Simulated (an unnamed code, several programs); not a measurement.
Al3SbP2, ordered on the zincblende lattice (I-4m2) with 6 atoms a cell, relaxed with PBE in the unnamed code (plane waves, PAW): the symmetry is I-4m2 (No. 119, tetragonal); conventional cell a = 4.059 Å, c = 17.216 Å, 23.64 Å³ an atom. Around P lie 4 Al at 2.42 Å; around Al lie 4 P at 2.42 Å; around Al lie 2 P at 2.42 Å and 2 Sb at 2.62 Å; around Sb lie 4 Al at 2.62 Å. The cell was then scaled with its shape and fractional coordinates held, which makes it stiffer than a relaxed compression. No spin polarisation. The prototype was imposed, so other structures may be more stable.

```csv
V (Å³/atom),E (meV/atom)
22.220,20.49
22.929,4.85
23.638,0.00
25.057,16.56
```

(1) Pass a cubic E = c₀ + c₁u + c₂u² + c₃u³, with u = V − 23.461 Å³, through these points.

(2) Where is the minimum, and what bulk modulus follows?

(3) Predict the energy and the pressure at the withheld volume, 24.347 Å³.

Answers

(1) c₀ = 0.28, c₁ = -3.279, c₂ = 9.588, c₃ = -0.7169 (meV and Å³).

(2) dE/du = 0 at u = +0.174, so V₀ = 23.64 Å³. B = V₀ d²E/dV² = 23.64 × (2c₂ + 6c₃u) = 23.64 × 18.427 = 436 meV/Å³, and 1 meV/Å³ is 0.16022 GPa: 70 GPa. A third-order Birch-Murnaghan fit to all five points gives 23.64 Å³ and 69 GPa.

(3) With u = +0.886: E ≈ 4.40 meV and P = −dE/dV ≈ -1.93 GPa. The run gives 4.36 meV and, from its stress, -1.92 GPa.

Cost: 5 of the runs behind this (PBE single point; inputs of 6 atoms) took 11 to 13 s of wall time each (median 13 s), on 2 threads of Intel Xeon Platinum 8259CL (Skylake/Cascade Lake). Launch command: `dft run input.yaml --threads 2 --pin off --max-ram 3686MiB --backend cpu --events-out ev --progress --plain --runs-dir out`. The hosts were shared, and the unnamed code was a development build.
